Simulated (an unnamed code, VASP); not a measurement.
# One cell, several codes and potentials: CeGa2Pd2

System: CeGa2Pd2 (parent space group No. 129, strained and rattled), 10 atoms in the cell.

```xyz
10
Lattice="4.4252 0.0016 -0.0617 0.0016 4.3271 -0.0112 -0.1411 -0.0257 9.9775" Properties=species:S:1:pos:R:3 pbc="T T T"
Ce    3.6837    3.5157    3.0302
Ce    1.4252    1.3547    8.1007
Ga    3.6975    1.4507    5.4795
Ga    1.4691    3.4892    5.6080
Ga    3.6035    3.5429    9.3040
Ga    1.4852    1.4041    1.8171
Pd    3.7768    1.3652    0.5724
Pd    1.4776    3.5142    0.6909
Pd    3.6153    3.4726    6.7749
Pd    1.5236    1.3345    4.2850
```

All runs use PBE; k-mesh 3×3×1 Γ-centred; Fermi–Dirac smearing of 0.15 eV; no spin polarisation; no spin–orbit coupling. VASP pressures are printed at a fixed basis; the unnamed code's pressures include its basis correction.

```json
{"run": "VASP, Ce/Ga_d/Pd, 283 eV", "pressure (GPa)": "2.40", "Fy on Pd9 (eV/Å)": "0.909"}
{"run": "unnamed-code PAW hard set, 700 eV", "pressure (GPa)": "2.98", "Fy on Pd9 (eV/Å)": "0.905"}
{"run": "unnamed-code PAW soft set 1, 420 eV", "pressure (GPa)": "2.96", "Fy on Pd9 (eV/Å)": "0.904"}
{"run": "unnamed code hand-made PAW, 1020 eV", "pressure (GPa)": "2.96", "Fy on Pd9 (eV/Å)": "0.905"}
{"run": "VASP, Ce/Ga_d/Pd, 368 eV", "pressure (GPa)": "2.50", "Fy on Pd9 (eV/Å)": "0.910"}
```

**Question.** What does the all-electron calculation give for these quantities?

**Answer.** Unnamed-code all-electron LAPW, inner shells by Dirac's equation: pressure 2.99 GPa, Fy on Pd9 0.905 eV/Å. All forces:

```
atom  Fx (eV/Å)  Fy (eV/Å)  Fz (eV/Å)
 Ce1      0.052      0.190      0.378
 Ce2     -0.028     -0.026     -0.346
 Ga3      0.364     -1.019     -0.092
 Ga4     -0.590      0.221     -0.143
 Ga5     -0.277     -0.315     -0.368
 Ga6      0.578     -0.522      0.606
 Pd7     -0.571      0.265     -0.096
 Pd8      0.317      0.444     -0.671
 Pd9      0.520      0.905      0.667
Pd10     -0.365     -0.143      0.066
```

The k-mesh is coarse, so these values belong to this mesh and can lie far from the converged ones. The open f shell is treated without spin here, so this is a model state and not the ground state. At or near VASP's default cutoff a basis error can pull the printed pressure down, by about 1 GPa or less for soft potentials and by 10 GPa or more for hard ones such as O, N and F, so even its sign can be wrong (VASP, Ce/Ga_d/Pd, 283 eV).
